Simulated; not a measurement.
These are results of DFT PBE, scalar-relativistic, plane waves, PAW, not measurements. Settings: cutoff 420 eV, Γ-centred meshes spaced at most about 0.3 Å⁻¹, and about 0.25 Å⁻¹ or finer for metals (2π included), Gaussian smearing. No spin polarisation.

These are static total energies at zero pressure.

Two forms of Sn3PbS4 were relaxed alike.

A.

```
Sn Pb S
1.0
     5.89457    0.00000    0.00000
     0.00000    5.89457    0.00000
     0.00000    0.00000    5.89457
Sn Pb S
3 1 4
Direct
  0.00000 0.50000 0.50000
  0.50000 0.50000 0.00000
  0.50000 0.00000 0.50000
  0.00000 0.00000 0.00000
  0.50000 0.00000 0.00000
  0.00000 0.00000 0.50000
  0.50000 0.50000 0.50000
  0.00000 0.50000 0.00000
```

B.

```
Sn Pb S
1.0
     4.40735    0.00000    0.00000
     0.00000    4.07498    0.00000
    -0.11230    0.00000   11.62060
Sn Pb S
3 1 4
Direct
  0.86674 0.50000 0.38235
  0.12818 0.00000 0.62096
  0.36266 0.00000 0.12994
  0.62166 0.50000 0.87595
  0.52543 0.50000 0.63999
  0.47065 0.00000 0.35141
  0.05451 0.00000 0.84535
  0.97017 0.50000 0.15405
```

Problem. Which is lower in energy, and by how much?

Solution. B is lower, by 30 meV/atom. A has Sn and Pb ordered on rock salt sites, space group Pm-3m (No. 221), 25.6 Å³/atom and no gap on its mesh; B has space group Pm (No. 6), 26.1 Å³/atom and a gap of 0.91 eV. Counting S atoms around Pb and Sn (those within 1.25 times the shortest such distance or 1.15 times the sum of covalent radii, 1.27 where that leaves under three; a plus sign parts nearer from farther groups; the shortest distance is added where it exceeds 1.18 times the sum of covalent radii; a slash parts the counts of unlike sites), A has Sn 6 from 2.9 Å, Pb 6 and B has Sn 3/3+3, Pb 3+2. In A, Sn is surrounded by 6 S at 2.95 Å; Pb is surrounded by 6 S at 2.95 Å; S on a site of symmetry 4/mmm is surrounded by 2 Pb at 2.95 Å and 4 Sn at 2.95 Å; 1 more site not described. In B, around Sn on its first site lie 3 S at 2.70 Å and 3 S at 3.36–3.37 Å; Pb is surrounded by 3 S at 2.77–2.82 Å and 2 S at 3.24 Å; around S on its first site lie 2 Sn at 2.69 Å and 1 Pb at 2.77 Å; 5 more sites not described. Both come from invented guesses. Shaken at random and relaxed again, A falls into a cell with space group P1 (No. 1), 30 meV/atom lower, so it is a saddle point or a shallow minimum. Checks on B: phonons real on a 2×2×1 q mesh, imaginary between its points (to 19i cm⁻¹, which can come from the interpolation).

Weakly bound directions are ill-defined at this level, which has no dispersion term (Pm), and this can change margins and order among such cells. These runs have no spin–orbit coupling, which can matter for Pb. Kohn–Sham gaps at this level usually fall short of measured ones. The missing spin–orbit coupling can work the other way here. The zero gap of Pm-3m may come from the functional, which often closes small gaps. Cells without such a test can be saddle points.
